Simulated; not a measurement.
All numbers below come from an electronic-structure code, DFT PBE, scalar-relativistic, plane waves, PAW. All cells share a 420 eV cutoff and Γ-centred k meshes spaced at most about 0.3 Å⁻¹ (about 0.25 or finer for metals, 2π included). Collinear spin in cells that started with moments and kept them past the coarse steps, no spin elsewhere.

Temperature and zero-point effects are left out.

Compare these two cells of Al2CrN3, each relaxed at this level.

A. (site moments Cr 1.7 μB)

```cif
data_structure
_symmetry_space_group_name_H-M 'P3m1'
_symmetry_Int_Tables_number 156
_cell_length_a 3.1086
_cell_length_b 3.1086
_cell_length_c 7.7125
_cell_angle_alpha 90.000
_cell_angle_beta 90.000
_cell_angle_gamma 120.000
_cell_volume 64.54
loop_
_atom_site_label
_atom_site_type_symbol
_atom_site_symmetry_multiplicity
_atom_site_Wyckoff_symbol
_atom_site_fract_x
_atom_site_fract_y
_atom_site_fract_z
_atom_site_occupancy
Al1 Al 1 b 0.33333 0.66667 0.99534 1
Al2 Al 1 c 0.66667 0.33333 0.66638 1
Cr1 Cr 1 a 0.00000 0.00000 0.33538 1
N1 N 1 c 0.66667 0.33333 0.91603 1
N2 N 1 a 0.00000 0.00000 0.59072 1
N3 N 1 b 0.33333 0.66667 0.24615 1
```

B. (site moments Cr 2.4 μB)

```cif
data_structure
_symmetry_space_group_name_H-M 'P-3m1'
_symmetry_Int_Tables_number 164
_cell_length_a 2.9096
_cell_length_b 2.9096
_cell_length_c 7.1288
_cell_angle_alpha 90.000
_cell_angle_beta 90.000
_cell_angle_gamma 120.000
_cell_volume 52.26
loop_
_atom_site_label
_atom_site_type_symbol
_atom_site_symmetry_multiplicity
_atom_site_Wyckoff_symbol
_atom_site_fract_x
_atom_site_fract_y
_atom_site_fract_z
_atom_site_occupancy
Al1 Al 2 d 0.33333 0.66667 0.66511 1
Cr1 Cr 1 a 0.00000 0.00000 0.00000 1
N1 N 1 b 0.00000 0.00000 0.50000 1
N2 N 2 d 0.33333 0.66667 0.17392 1
```

Question: Which is lower in energy, and by how much?

Answer: A is lower, by 53 meV/atom. A has Al and Cr ordered on zinc blende sites, space group P3m1 (No. 156), 10.8 Å³/atom and no gap on its mesh; B has Al and Cr ordered on rock salt sites, space group P-3m1 (No. 164), 8.7 Å³/atom and no gap. Counting N atoms around Al and Cr (those within 1.25 times the shortest such distance or 1.15 times the sum of covalent radii), A has Al 4, Cr 4 and B has Al 6, Cr 6. The lower one is the more open, so pressure narrows the difference. In A, Al on its first site has 4 N at 1.90–1.93 Å; Cr is surrounded by 4 N at 1.92–1.97 Å; around N on its first site lie 4 Al at 1.90–1.93 Å; 3 more sites not described. In B, Al has 6 N at 2.03–2.05 Å; Cr has 6 N at 2.09 Å; around N on a site of symmetry -3m lie 6 Al at 2.05 Å; 1 more site not described. Both come from invented guesses.

Another magnetic order may lie lower. Cells relaxed within their symmetry can be saddle points.

Of two of the runs behind this (PBE cell relaxation; inputs of 6 atoms), the shorter took 79 s of wall time and the longer 4.1 min, on one thread of Intel Xeon Platinum 8259CL (Skylake/Cascade Lake). Launch command: `dft run input.yaml --threads 1 --pin off --max-ram 2560MiB --backend cpu --events-out ev --progress --plain --runs-dir out`. The hosts were shared, so the times are rough. The program was a development build.
